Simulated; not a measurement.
## Structure optimisation: vanadium, diamond

All numbers below come from DFT, PBEsol, plane waves (420 eV) with PAW, scalar-relativistic. (PAW data from PBE, frozen cores regenerated.)

k-point mesh 10×10×10, Fermi-Dirac smearing 0.1 eV, no spin polarisation. Cell and atoms relax.

Starting structure:

```
V
1.0
     0.00000    2.65267    2.65267
     2.65267    0.00000    2.65267
     2.65267    2.65267    0.00000
V
2
Cartesian
  0.6632 0.6632 0.6632
  4.6422 4.6422 4.6422
```

Question: The pressure at the start is -3.9 GPa. By how much does the volume change?

Answer: From 18.67 to 17.55 Å³ per atom, -6.0 %. The final cell has a = 5.198 Å.

Question: How much energy does the relaxation gain?

Answer: 14.4 meV per atom.

Path of the relaxation (the plane waves are chosen anew near the end, which can shift the energy a little):

```tsv
step	E − E(final) (meV/atom)	V (Å³/atom)	P (GPa)	max force (eV/Å)
0	14.35	18.666	-3.95	0.000
1	4.64	18.180	-2.36	0.000
2	-0.19	17.500	0.23	0.000
3	-0.22	17.554	0.00	0.000
4	0.00	17.554	0.01	0.000
```

Run time: the PBEsol relaxation behind this (2 atoms in its input) took 4.1 s on 2 threads of Arm Neoverse V2. Command: `dft run input.yaml --threads 2 --pin off --max-ram 5120MiB --backend cpu --events-out ev --progress --plain --runs-dir out`. The host was shared, and the program was a development build.
